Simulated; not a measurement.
# ZnCdSe$_{2}$ (I-42d) at 2 levels of theory

One geometry, relaxed with PBE; plane waves with PAW potentials, scalar-relativistic. No spin polarisation. Gaps are the least over mesh and band path; pressure is positive in compression.

```cif
data_structure
_symmetry_space_group_name_H-M 'P 1'
_symmetry_Int_Tables_number 1
_cell_length_a 7.2672
_cell_length_b 7.2672
_cell_length_c 7.2672
_cell_angle_alpha 131.406
_cell_angle_beta 131.406
_cell_angle_gamma 71.168
_cell_volume 211.38
loop_
_atom_site_label
_atom_site_type_symbol
_atom_site_fract_x
_atom_site_fract_y
_atom_site_fract_z
_atom_site_occupancy
Zn1 Zn 0.00000 0.00000 0.00000 1
Zn2 Zn 0.75000 0.25000 0.50000 1
Cd1 Cd 0.25000 0.75000 0.50000 1
Cd2 Cd 0.50000 0.50000 0.00000 1
Se1 Se 0.65178 0.62500 0.52678 1
Se2 Se 0.87500 0.34822 0.97322 1
Se3 Se 0.09822 0.12500 0.47322 1
Se4 Se 0.37500 0.90178 0.02678 1
```

```csv
level,cutoff (eV),k mesh,gap (eV),pressure (GPa)
PBE,420,6×6×6,0.75,0.0
```

What comes out on the same cell with PBEsol?

| level | cutoff (eV) | k mesh | gap (eV) | pressure (GPa) |
| --- | --- | --- | --- | --- |
| PBEsol | 420 | 6×6×6 | 0.64 | -2.8 |

It was reached by relaxing an invented guess, and it needn't be the stable form of this composition.

Wall time of the runs with 8 atoms in the input, where recorded: PBE cell relaxation (2 runs), 39 s to 2.2 min each; PBE single point, 6 min; PBEsol single point, 6 min. They ran on one thread of Arm Neoverse V2. Each time covers all that its run computed. The hosts were shared, and the program was a development build.
